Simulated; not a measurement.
## Cu₄Ru: competing structures

These are results of an electronic-structure code, DFT PBE, scalar-relativistic, plane waves, PAW, not measurements. Settings: cutoff 420 eV, Γ-centred meshes spaced at most about 0.3 Å⁻¹, and about 0.25 Å⁻¹ or finer for metals (2π included), Gaussian smearing. No spin polarisation.

Formation energies are uncorrected and refer to the elements' standard structures at the same level.

These are static total energies at zero pressure. The comparison covers the computed candidates alone.

Invented guesses were relaxed alike, and ends that match in structure were merged. ΔE counts from the first row. Coordination counts all near atoms (those within 1.25 times the shortest distance at each site). The ends were matched against large subsets of the Crystallography Open Database and the Materials Project, so a missing match doesn't prove that a structure is unreported.

```tsv
#	reached from	type and space group	atoms	Å³/atom	coordination	ΔE (meV/atom)	gap on mesh (eV)	in databases
1	a cell proposed by chemical analogy	P-3m1 (No. 164)	15	12.5	Cu 12, Ru 12	0	0.00	no match
2	a cell proposed by chemical analogy	P-3m1 (No. 164)	10	12.6	Cu 12, Ru 12	15	0.00	no match
3	a cell proposed by chemical analogy	R-3m (No. 166)	5	12.5	Cu 12, Ru 12	67	0.00	no match
4	a cell proposed by chemical analogy	I4/mmm (No. 139)	5	12.4	Cu 12, Ru 12	80	0.00	no match
```

The lowest: Space group P-3m1 (No. 164), trigonal, a = 2.631 Å, c = 31.347 Å. Cu on its first site is surrounded by 12 Cu at 2.55–2.63 Å; around Cu on its second site lie 12 Cu at 2.55–2.63 Å; Cu on its third site has 9 Cu at 2.56–2.63 Å and 3 Ru at 2.69 Å; around Cu on its fourth site lie 12 Cu at 2.55–2.63 Å; around Ru on a site of symmetry 3m lie 9 Ru at 2.63–2.65 Å and 3 Cu at 2.69 Å; 3 more sites not described. Its energy over the elements is +0.06 eV/atom. The separate elements lie lower, so it is unstable against them. An observed structure of this formula, if there is one, may be missing.

```cif
data_structure
_symmetry_space_group_name_H-M 'P-3m1'
_symmetry_Int_Tables_number 164
_cell_length_a 2.6310
_cell_length_b 2.6310
_cell_length_c 31.3474
_cell_angle_alpha 90.000
_cell_angle_beta 90.000
_cell_angle_gamma 120.000
_cell_volume 187.92
loop_
_atom_site_label
_atom_site_type_symbol
_atom_site_symmetry_multiplicity
_atom_site_Wyckoff_symbol
_atom_site_fract_x
_atom_site_fract_y
_atom_site_fract_z
_atom_site_occupancy
Cu1 Cu 2 d 0.33333 0.66667 0.27103 1
Cu2 Cu 2 d 0.66667 0.33333 0.33645 1
Cu3 Cu 2 d 0.66667 0.33333 0.13994 1
Cu4 Cu 2 d 0.33333 0.66667 0.46728 1
Cu5 Cu 2 c 0.00000 0.00000 0.79452 1
Cu6 Cu 2 c 0.00000 0.00000 0.59816 1
Ru1 Ru 2 d 0.33333 0.66667 0.06919 1
Ru2 Ru 1 a 0.00000 0.00000 0.00000 1
```

The second: Space group P-3m1 (No. 164), trigonal, a = 2.634 Å, c = 20.926 Å. Cu on its first site has 12 Cu at 2.56–2.63 Å; Cu on its second site is surrounded by 12 Cu at 2.56–2.63 Å; Cu on its third site is surrounded by 9 Cu at 2.57–2.63 Å and 3 Ru at 2.68 Å; Ru has 9 Ru at 2.59–2.63 Å and 3 Cu at 2.68 Å; 1 more site not described. Counting all near atoms, the first and the second both have Cu 12, Ru 12. Cells relaxed within their symmetry can be saddle points.

```cif
data_structure
_symmetry_space_group_name_H-M 'P 1'
_symmetry_Int_Tables_number 1
_cell_length_a 2.6341
_cell_length_b 2.6341
_cell_length_c 20.9259
_cell_angle_alpha 90.000
_cell_angle_beta 90.000
_cell_angle_gamma 120.000
_cell_volume 125.74
loop_
_atom_site_label
_atom_site_type_symbol
_atom_site_fract_x
_atom_site_fract_y
_atom_site_fract_z
_atom_site_occupancy
Cu1 Cu 0.33333 0.66667 0.45093 1
Cu2 Cu 0.66667 0.33333 0.54907 1
Cu3 Cu 0.33333 0.66667 0.64735 1
Cu4 Cu 0.33333 0.66667 0.84442 1
Cu5 Cu 0.66667 0.33333 0.15558 1
Cu6 Cu 0.33333 0.66667 0.25429 1
Cu7 Cu 0.66667 0.33333 0.35265 1
Cu8 Cu 0.66667 0.33333 0.74571 1
Ru1 Ru 0.33333 0.66667 0.04997 1
Ru2 Ru 0.66667 0.33333 0.95003 1
```

Some types were kept out of the candidates beforehand, so the set may lack a known form.
